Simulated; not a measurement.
YN (NiAs type), relaxed with r2SCAN, was run in a PAW code under altered settings. All numbers are computed, without spin polarisation but where a row says otherwise.

```yaml
crystal:
  lattice:
    - [3.40230, 0.00000, 0.00000]
    - [-1.70115, 2.94648, 0.00000]
    - [0.00000, 0.00000, 5.97160]
  atoms:
    - { symbol: Y, position: [0.00000, 0.00000, 0.00000] }
    - { symbol: Y, position: [0.00000, 0.00000, 0.50000] }
    - { symbol: N, position: [0.33333, 0.66667, 0.25000] }
    - { symbol: N, position: [0.66667, 0.33333, 0.75000] }
```

The base run's other keys:
```yaml
kpoints:
  mp_grid: { grid: [6, 6, 2] }
hamiltonian:
  xc: hse06
scf:
  occupations: { method: fixed }
  n_extra_bands: 5
```

It takes 15 iterations with 1159 plane waves at 420 eV and 14 k points, and leaves a mean stress of -1.25 GPa. The gap over this mesh is 1.328 eV.

Outcomes, with energy and stress as changes against the base:
```csv
setting,outcome,ΔF (meV/atom),Δ mean stress (GPa),gap on the mesh (eV),iterations
"PBE hybrid, exx coeff 0.3, unscreened",converged,–,-0.5,2.408,16
"PBE hybrid, exx coeff 0.1, omega 0.5 1/Å",converged,–,+1.9,0.467,13
scf.occupations: gaussian 0.5,converged,-0.1,0.0,1.327,18
"kpoints.mp_grid.grid: [3, 3, 3]",converged,+24,0.0,1.310,15
```
A dash marks a value that wasn't obtained or can't be compared. Stress is positive in compression. The base's mesh is coarse for a hybrid, so its own values aren't converged.

- PBE hybrid, exx coeff 0.3, unscreened. That is 30 % exact exchange, at all ranges, against HSE06's 25 % screened at 0.208 1/Å. The mean stress moves by -0.5 GPa and the gap on the mesh by +1.080 eV (to 2.408). Totals of different functionals aren't comparable.
- PBE hybrid, exx coeff 0.1, omega 0.5 1/Å. That is 10 % exact exchange, screened with ω = 0.5 1/Å, against HSE06's 25 % screened at 0.208 1/Å. The mean stress moves by +1.9 GPa and the gap on the mesh by -0.861 eV (to 0.467). Totals of different functionals aren't comparable.
- kpoints.mp_grid.grid: [3, 3, 3]. The free energy moves by +24 meV an atom, the mean stress by 0.0 GPa (single components by up to 0.8) and the gap on the mesh by -0.018 eV (to 1.310). The mesh is too coarse.

Within 1 meV an atom, 0.1 GPa and 0.005 eV of the base stay: scf.occupations: gaussian 0.5.

The program warns that its thresholds are loose for a hybrid's stress.

The meshes of the hybrids are coarse, so their gaps aren't converged to the digits shown.

Cost: 5 timed runs behind this (inputs of 4 atoms) took 12 to 27 s of wall time each (median 24 s), on 4 threads (processor not recorded). Of these: HSE06 single point, 27 s. Launch command: `dft run input.yaml --threads 4 --pin off --max-ram 3686MiB --backend cpu --events-out ev --progress --plain --runs-dir out`. The program was a development build.
